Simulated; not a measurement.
**Nb2O5 at a changed volume: O-17 NMR of the central transition**

Cell: a structure deposited in the COD, relaxed with PBE at fixed cell and then changed (volume scaled by 0.98, ions relaxed).

```
CELL_PARAMETERS angstrom
6.32228 -2.42362 0.00000
6.32228 2.42362 0.00000
-1.43403 0.00000 5.33325
ATOMIC_POSITIONS crystal
Nb 0.37997 0.89804 0.74677
Nb 0.10196 0.62003 0.75323
Nb 0.62003 0.10196 0.25323
Nb 0.89804 0.37997 0.24677
O 0.45151 0.33602 0.53809
O 0.66398 0.54849 0.96191
O 0.54849 0.66398 0.46191
O 0.33602 0.45151 0.03809
O 0.71966 0.86855 0.87129
O 0.13145 0.28034 0.62871
O 0.28034 0.13145 0.12871
O 0.86855 0.71966 0.37129
O 0.08916 0.91084 0.75000
O 0.91084 0.08916 0.25000
```

Atom numbers follow the list; atoms alike are taken as one site, whose name carries the number of the first.

Computed with an electronic-structure code: DFT, PBE, plane waves and PAW, scalar-relativistic, 420 eV cutoff, Γ-centred 5×5×5 k-points, Fermi–Dirac smearing 0.02 eV.

O-17 has I = 5/2 and Q = -25.58 mb (Pyykkö 2018); at 16.4 T its Larmor frequency is ν₀ = 94.7 MHz. Only the quadrupole interaction is simulated: positions count from each site's isotropic chemical shift, and J coupling is left out, as are shift anisotropy and dipolar coupling, which fast spinning averages.

(1) Simulate the second-order pattern (fast magic-angle spinning, Gaussian broadening 0.03 kHz) of site O9 (3 Nb at 1.94–2.21 Å).

## Answers

(1) The calculation gives C_Q = 2.00 MHz and η = 0.30, so ν_Q = 0.299 MHz and the centre of gravity lies at -2.74 ppm (-0.260 kHz).

```csv
offset (kHz),height
-0.6701,0
-0.6487,2
-0.6274,7
-0.6061,8
-0.5847,9
-0.5634,9
-0.5420,9
-0.5207,9
-0.4993,10
-0.4780,12
-0.4566,26
-0.4353,41
-0.4139,49
-0.3926,62
-0.3712,88
-0.3499,90
-0.3285,73
-0.3072,66
-0.2859,63
-0.2645,62
-0.2432,63
-0.2218,65
-0.2005,70
-0.1791,82
-0.1578,100
-0.1364,93
-0.1151,74
-0.0937,64
-0.0724,57
-0.0510,37
-0.0297,8
-0.0083,0
```

Without spin–orbit coupling (the program notes it for Nb) the gradients can shift by some per cent, and by up to a factor of two, as the program warns. At this changed cell the PBE pressure is 8 GPa.

Run time: the run behind this (14 atoms in its input) took 20 s on 4 threads of Intel Xeon Platinum 8488C (Sapphire Rapids), with a peak memory of 0.9 GiB. Launch command: `dft run input.yaml --threads 4 --pin off --max-ram 8192MiB --backend cpu --events-out ev --progress --plain --runs-dir out`. The host was shared, so the time is rough. The program was a development build.
